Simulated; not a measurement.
## BaO (rocksalt start) from one functional to the next

The compound was started in one structure type and brought to zero pressure at each level (plane-wave PAW code unnamed, Gaussian smearing of 0.05 eV, scalar-relativistic unless SOC, spin–orbit coupling, is named).

Whether the compound forms in this structure isn't claimed.

The cell at PBE (neighbours within 15 % of each site's shortest distance, so a longer bond may be listed from one end only): The structure is cubic, space group Fm-3m (No. 225). The conventional cell has a = 5.574 Å, b = 5.574 Å, c = 5.574 Å, α = 90.00°, β = 90.00°, γ = 90.00°. Ba (site symmetry m-3m) is surrounded by 6 O at 2.79 Å. O (site symmetry m-3m) is surrounded by 6 Ba at 2.79 Å.

```csv
level,cutoff (eV),k-mesh,final group,a (Å),V (Å³/atom),gap (eV),B0 (GPa),E_f (eV/atom)
PBE,420,10×10×10,Fm-3m,5.574,21.64,2.10,69,-2.52
r²SCAN,500,8×8×8,Fm-3m,5.544,21.30,2.38,76,-2.76
```

Volumes against PBE: r²SCAN −1.6 %. r²SCAN widens the gap by 0.28 eV over PBE, as meta-GGAs in the generalised Kohn–Sham scheme often do. The formation energy spans 0.24 eV/atom over the functionals (r²SCAN lowest, PBE highest); the spread holds the functional's effect on the elements as well as on the compound.

Spin–orbit coupling is left out, which matters for the heaviest elements here. The PAW datasets are PBE ones. Gaps are (generalised) Kohn–Sham gaps. E_f is the formation energy from the elements run alike, at 0 K, without zero-point energy or any correction for the binding of gas molecules; it is good to about 0.01 eV/atom as a calculation.

All runs used the PAW datasets of the set soft_2.

Wall times with 2 atoms in the input, where recorded: PBE single point (8 runs), 0.47 to 2.9 s each on 4 threads of Arm Neoverse V2; r2SCAN single point (6 runs), 1.1 to 4.7 s each on 4 threads of Arm Neoverse V1. Launch command: `dft run input.yaml --threads 4 --pin off --max-ram 7168MiB --backend cpu --events-out ev --progress --plain --runs-dir out`. Each time covers all that its run computed. The hosts were shared, and the program was a development build.
